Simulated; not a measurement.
Notes on CsCu2Br3

```
Cs Cu Br
1.0
     5.02265    6.04486    0.04634
     4.77893   -5.85002   -0.27754
     0.13616   -0.15248   -6.11262
Cs Cu Br
2 4 6
Cartesian
  5.0002 2.1221 -4.6266
  4.7939 -2.0039 -1.6555
  8.3289 0.0481 -6.2620
  1.6143 0.0044 -3.0715
  1.4695 0.0247 -0.1197
  8.3476 0.1216 -3.2510
  4.9016 -4.6126 -4.8696
  5.0560 4.5574 -1.5273
  7.0471 -1.4403 -4.8166
  2.8750 1.5157 -1.6089
  7.0863 1.5590 -1.6814
  2.8412 -1.5361 -4.6538
```

The numbers come from plane-wave PAW DFT: PBE, no spin polarisation, 420 eV, 3×3×3 Γ-centred k points, fermi-dirac occupations (width 0.1 eV). Nothing was relaxed.

(1) Which element gives electrons and which takes them?

(2) What do density and ELF say about some of the short contacts?

(3) What is the character of the valence top and the conduction bottom?

(4) What is the band gap?

(5) Where is the largest force?

(6) Is it stable against the elements?

(7) What does the stress say?

Origin: a strained cell with displaced atoms, so it need not be a known compound. Caveats: an odd or shifted mesh can miss the band edges, so this level's true gap may be smaller.

Answers

(1) Bader charges in e: Cs +0.84, Cu +0.45, Br -0.61 to -0.53. In the mean Cs gives up most and Br takes most.

(2) Cu–Br at 2.33 Å: least valence density 0.51 e/Å³ and ELF 0.23 there. Cs–Br at 3.56 Å: least valence density 0.08 e/Å³ and ELF 0.06 there, a closed-shell (ionic or weak) contact. Cs–Cu at 4.02 Å: least valence density 0.03 e/Å³ and ELF 0.03 there, so no covalent bond. These are pseudo-fields; inside the PAW spheres they differ from the all-electron ones.

(3) Within 0.7 eV of the edges, the states project mainly on Cu d (77 %) and Br p (21 %) below the gap and on Cu s (39 %), Br p (20 %) and Cs s (18 %) above it.

(4) The gap on the k mesh is 1.46 eV; the mesh may miss the band edges, so the true gap of this level can be smaller.

(5) The largest is on Br10: 0.46 eV/Å, components (-0.25, -0.36, 0.13). It makes 53° with the line to a nearest neighbour, Cu4 at 2.45 Å.

(6) -0.77 eV an atom against the elements' usual phases (free molecules for gases, crystals otherwise, with no correction for O₂ or N₂), so it is bound against them; other compounds may still compete. Relaxing would lower it.

(7) The pressure is 0.2 GPa (compression positive), so with the atoms held at these fractions the cell is close to zero pressure. The principal stresses -1.0, -0.1, 1.7 GPa differ, so its shape would change too.

The run behind this (12 atoms in its input) took 92 s on 2 threads (processor not recorded). The program was a development build.
